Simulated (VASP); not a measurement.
# MgH₂, molecular dynamics at constant energy: which settings are enough?

MgH₂, Pa-3 (no. 205), 24 atoms in the cell. PBE, molecular dynamics; PAW potentials Mg, H (PBE set). VASP 6.6.1.

Wanted: spread of the conserved energy within 0.5 meV/atom.

Ensemble: NVE; Starting temperature (K): 300; Hydrogen mass (amu): natural.

POSCAR:
```
MgH2
1.0
    4.7892341100      0.0000000000      0.0000000000
    0.0000000000      4.7892341100      0.0000000000
    0.0000000000      0.0000000000      9.5784682200
Mg H
8 16
Direct
    0.0000000000      0.0000000000      0.0000000000
    0.0000000000      0.0000000000      0.5000000000
    0.0000000000      0.5000000000      0.2500000000
    0.0000000000      0.5000000000      0.7500000000
    0.5000000000      0.0000000000      0.2500000000
    0.5000000000      0.0000000000      0.7500000000
    0.5000000000      0.5000000000      0.0000000000
    0.5000000000      0.5000000000      0.5000000000
    0.3439385400      0.3439385400      0.1719692700
    0.3439385400      0.3439385400      0.6719692700
    0.6560614600      0.8439385400      0.0780307300
    0.6560614600      0.8439385400      0.5780307300
    0.1560614600      0.6560614600      0.4219692700
    0.1560614600      0.6560614600      0.9219692700
    0.8439385400      0.1560614600      0.3280307300
    0.8439385400      0.1560614600      0.8280307300
    0.6560614600      0.6560614600      0.3280307300
    0.6560614600      0.6560614600      0.8280307300
    0.3439385400      0.1560614600      0.4219692700
    0.3439385400      0.1560614600      0.9219692700
    0.8439385400      0.3439385400      0.0780307300
    0.8439385400      0.3439385400      0.5780307300
    0.1560614600      0.8439385400      0.1719692700
    0.1560614600      0.8439385400      0.6719692700
```

## Time step (fs)

| Time step (fs) | Spread of the conserved energy (meV/atom) | Time (s) |
|---|---|---|
| 3 | 1.85 | 36 |
| 2 | 0.76 | 46 |
| 1.5 | 0.42 | 59 |
| 1 | 0.19 | 78 |
| 0.75 | 0.11 | 122 |
| 0.5 | 0.05 | 172 |
| 0.25 (reference) | 0.02 | 328 |

## Question

The rows run from the loosest to the tightest. For each series: choose the loosest value from which every tighter one stays within the tolerance.

## Answer

- Time step (fs): 1.5

## All choices together

| Input | Spread of the conserved energy (meV/atom) | Time (s) |
|---|---|---|
| chosen settings | 0.42 | 59 |
| reference settings throughout | 0.02 | 328 |

The tolerance is met.

## The input

INCAR:
```
SYSTEM = MgH2
GGA = PE
PREC = Normal
ENCUT = 250
EDIFF = 1E-6
NELMIN = 4
NELM = 60
ALGO = Normal
LREAL = Auto
LASPH = .True.
ISMEAR = 0
SIGMA = 0.05
ISYM = 0
LWAVE = .False.
LCHARG = .False.
IBRION = 0
NSW = 27
POTIM = 1.5
TEBEG = 300
MDALGO = 1
ANDERSEN_PROB = 0.0
ISIF = 2
RANDOM_SEED = 663637 0 0
KPAR = 2
NCORE = 2
```

KPOINTS:
```
k-points
0
Monkhorst-Pack
  2 2 1
```

Commands:
```
cat potpaw_PBE.64/Mg/POTCAR potpaw_PBE.64/H/POTCAR > POTCAR
mpirun -np 4 vasp_std > vasp.out
```

Limits: 40 fs of 24 atoms are too short for converged averages; so short a run can't show a slow drift of the energy; the cell is only 4.8 Å across, so each atom moves in step with near copies of itself.

The chosen input took VASP 6.6.1 59 s on 4 cores (Intel Xeon Platinum 8559C (Emerald Rapids)), a shared host.

## An input that fails: time step far too long

It runs to its end, but against the unchanged starting input it is off by 6.19 meV/atom in the spread of the conserved energy.

Changes against the starting input:
```
- NSW = 80
- POTIM = 0.5
+ NSW = 20
+ POTIM = 5
```
